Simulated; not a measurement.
**Charge transition levels of Sb started on an O site in spinel MgGa2O4 (first site at 0.489, 0.489, 0.261 in fractions of the cell)**

Supercell of 56 atoms (a = 8.360 Å, b = 8.360 Å, c = 8.360 Å, α = 90.00°, β = 90.00°, γ = 90.00°), the single k point (¼, ¼, ¼) without its symmetry partners, the program with PAW and plane waves, without spin–orbit coupling. Each charge state was relaxed with PBEsol; where several starts ran, each row takes the lowest. The valence top and gap of the host come from the perfect supercell at Γ, which can miss a band edge that doesn't fold there. Energies hold the monopole and alignment terms (assumed dielectric constant 9.5) and put the Fermi level at the host's valence top.

HSE06 (atoms relaxed with HSE06) (host gap 5.09 eV):

```tsv
charge	energy less that of q = 0 (eV)	moment (μB)	nearest atoms to the placed atom or the middle of the vacant sites (Å)
0	0.000	1.0	Ga 2.49, Ga 2.56, Ga 2.56, Mg 2.61
−1	4.297	0 (no spin)	Ga 2.46, Ga 2.46, Ga 2.46, Mg 2.61
```

Problem. Where do the HSE06 (atoms relaxed with HSE06) transition levels lie? A level (q/q′) is [E(q′) − E(q)]/(q − q′).

Solution. Among the charges computed, from the valence top: (0/−1) at 4.30 eV.

Semilocal functionals tend to spread a hole or an electron that a hybrid traps.

The only computed level, (0/−1) at 4.30 eV, lies high in the gap, so Sb on the oxygen site is a deep electron trap rather than a source of free holes. Sb has one valence electron fewer than O, so the neutral centre is one electron short of a filled anion p shell, in keeping with its moment of 1.0 μB. The captured electron probably completes an Sb 5p-derived shell. Because Sb is much less electronegative than O, these states should sit well above the O 2p valence band, which would explain why an acceptor by electron count has its level so far up.

The geometry fits this picture: the three listed Ga distances, uneven in the neutral state, become equal at 2.46 Å in the anion, as expected when a directional p hole is filled. With no positive charge states computed, the level bounds the neutral state only from above, and Sb 5p electrons this high in the gap could well make the centre a donor at lower Fermi levels.

Wall times: HSE06 single point (4 runs, 2 to 4 atoms), 3.9 s to 2.9 min each on 2 to 8 threads, plus one NVIDIA GB300 GPU for 3 of the runs; HSE06 relaxation (4 runs, 56 atoms), 12 to 69 s each on one NVIDIA GB200 or GB300 GPU, with 8 threads. They ran on 2 to 8 threads of Arm Neoverse V2 (where recorded), plus one NVIDIA GB200 or GB300 GPU for 7 of the runs. The times give a sense of scale, and aren't a controlled comparison. Some machines were shared, and the program was a development build.
